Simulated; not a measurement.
Method: DFT PBE, scalar-relativistic, plane waves, PAW. All cells share a 420 eV cutoff and Γ-centred k meshes spaced about 0.3 Å⁻¹ or finer (0.25 for metals, 2π included). No spin polarisation.

These relaxed cells of Zn3CdS4 both derive from the zinc-blende structure, more or less distorted, and differ in how Zn and Cd are arranged on its sites.

Cell 1.

```
Zn Cd S
1.0
    -2.78391    2.78391    5.54973
     2.78391   -2.78391    5.54973
     2.78391    2.78391   -5.54973
Zn Cd S
3 1 4
Direct
  0.75000 0.25000 0.50000
  0.25000 0.75000 0.50000
  0.50000 0.50000 0.00000
  0.00000 0.00000 0.00000
  0.86665 0.39576 0.00000
  0.13335 0.13335 0.52911
  0.60424 0.60424 0.47089
  0.39576 0.86665 0.00000
```

Cell 2.

```
Zn Cd S
1.0
     5.56392    0.00000    0.00000
     0.00000    5.56392    0.00000
     0.00000    0.00000    5.56392
Zn Cd S
3 1 4
Direct
  0.50000 0.00000 0.50000
  0.50000 0.50000 0.00000
  0.00000 0.50000 0.50000
  0.00000 0.00000 0.00000
  0.73783 0.26217 0.73783
  0.26217 0.26217 0.26217
  0.73783 0.73783 0.26217
  0.26217 0.73783 0.73783
```

Problem. Which ordering is lower in energy, and by how much?

Solution. Cell 1 (I-42m) is lower; cell 2 (P-43m) lies 6 meV/atom higher. Cell 1, 21.5 Å³/atom, gap 1.68 eV on its mesh: Zn on a site of symmetry -4 is surrounded by 4 S at 2.37 Å; around Zn on a site of symmetry -42m lie 4 S at 2.36 Å; around Cd lie 4 S at 2.54 Å; S has 3 Zn at 2.36–2.37 Å and 1 Cd at 2.54 Å. Cell 2, 21.5 Å³/atom, gap 1.68 eV on its mesh: around Zn lie 4 S at 2.37 Å; Cd is surrounded by 4 S at 2.53 Å; S has 3 Zn at 2.37 Å and 1 Cd at 2.53 Å.

Kohn–Sham gaps at this level usually fall short of measured ones. With atoms moved at random, cell 1 came back. Cell 2 had no clear such test and can be a saddle point. Other orderings may lie lower.

Cost: 3 of the runs behind this (PBE cell relaxation; inputs of 8 to 16 atoms) took 33 s to 6.3 min of wall time each, on one thread of Intel Xeon Platinum 8259CL (Skylake/Cascade Lake). Launch command: `dft run input.yaml --threads 1 --pin off --max-ram 2560MiB --backend cpu --events-out ev --progress --plain --runs-dir out`. The hosts were shared, and the program was a development build.
